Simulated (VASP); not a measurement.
# S: free atom by spin multiplicity

S, atom in box, 1 atom in the cell. PBE, fixed spin multiplicity; PAW potentials S (PBE set).

Vacuum (Å): 15.

## Input

INCAR.step1:
```
PREC = Accurate ; ENCUT = 700
EDIFF = 1E-5 ; NELM = 70
ALGO = All ; ISMEAR = 0
SIGMA = 0.002 ; LREAL = False
LASPH = True ; LMAXMIX = 4
LORBIT = 11 ; LWAVE = False
LCHARG = False ; GGA = PE
ISYM = 0 ; ISPIN = 2
NBANDS = 13 ; NUPDOWN = 0
MAGMOM = 0
```

INCAR.step2, as INCAR.step1 but for:
```
- NUPDOWN = 0
- MAGMOM = 0
+ NUPDOWN = 2
+ MAGMOM = 2
```

INCAR.step3 changes the same tags again: MAGMOM = 4; NUPDOWN = 4.

KPOINTS:
```
k-points
0
Gamma
  1 1 1
```

POSCAR:
```
S
1.0
   15.0000000000      0.0000000000      0.0000000000
    0.0000000000     15.3000000000      0.0000000000
    0.0000000000      0.0000000000     15.6000000000
S
1
Direct
    0.5000000000      0.5000000000      0.5000000000
```

Commands (each step's output is kept before the next begins):
```
cat potpaw_PBE.64/S/POTCAR > POTCAR
cp INCAR.step1 INCAR
mpirun -np 4 vasp_gam > vasp.out
rm WAVECAR CHG
cp INCAR.step2 INCAR
mpirun -np 4 vasp_gam > vasp.out
rm WAVECAR CHG
cp INCAR.step3 INCAR
mpirun -np 4 vasp_gam > vasp.out
```

## Result

- Unpaired electrons plus one, at the lowest energy: 3
- Energy of the lowest multiplicity (eV, against VASP's reference atom): -1.07

Energy by multiplicity:

| Unpaired electrons plus one | Energy (eV) | Whole occupations |
|---|---|---|
| 1 | 0.374 | yes |
| 3 | 0.000 | yes |
| 5 | 6.475 | yes |

Limits: A fixed number of unpaired electrons doesn't make a pure spin state.

VASP 6.6.1 took 353 s on 4 cores (AMD EPYC 9R45 (Zen 5)), a shared host.
